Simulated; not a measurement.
Method: DFT PBE, scalar-relativistic, plane waves, PAW, and for the lanthanide a 4f-in-core norm-conserving potential. All cells share a 770 eV cutoff and Γ-centred k meshes spaced at most about 0.3 Å⁻¹ (about 0.25 or finer for metals, 2π included). No spin polarisation in the final relaxations.

Temperature and zero-point effects are left out. All come from trial cells, and lower structures may exist.

Question: These unrelaxed guesses for SrEr are each relaxed within their symmetry. Order them by the energy at which they end, lowest first.
A.

```
Sr Er
1.0
     3.41937    0.00000    0.00000
    -1.70968    2.96126    0.00000
     0.00000    0.00000    6.21200
Sr Er
1 1
Direct
  0.00000 0.00000 0.50000
  0.00000 0.00000 0.00000
```

B.

```
Sr Er
1.0
     4.13379    0.00000    0.00000
     0.00000    4.13379    0.00000
     0.00000    0.00000    4.13379
Sr Er
1 1
Direct
  0.00000 0.00000 0.00000
  0.50000 0.50000 0.50000
```

C.

```
Sr Er
1.0
     0.00000    2.81094    2.81094
     2.81094    0.00000    2.81094
     2.81094    2.81094    0.00000
Sr Er
1 1
Cartesian
  0.0000 0.0000 0.0000
  2.8109 2.8109 2.8109
```

Answer: B (ends in Pm-3m, caesium chloride type, 0 meV/atom), A (ends in P6/mmm, 218 meV/atom), C (ends in Fm-3m, rock salt type, 0.55 eV/atom). Even the lowest end lies +0.34 eV/atom against the elements.

Cells relaxed within their symmetry can be saddle points. Some structure types and database cells were kept out of the candidates from the start, so a known form may be missing.

The lanthanide is trivalent by construction, without f bands, f moments or other valences. The reference runs of the other elements, and any phases without the lanthanide, used 420 eV, which shifts energies against them by under 10 meV/atom. The lanthanide's reference is the lowest of its hcp, dhcp and fcc cells.

Timing: 3 of the runs behind this (PBE cell relaxation; inputs of 2 atoms) needed 47 s to 2.1 min of wall time each, on one thread of Arm Neoverse V1. Launch command: `dft run input.yaml --threads 1 --pin off --max-ram 2560MiB --backend cpu --events-out ev --progress --plain --runs-dir out`. The hosts were shared, and the program was a development build.
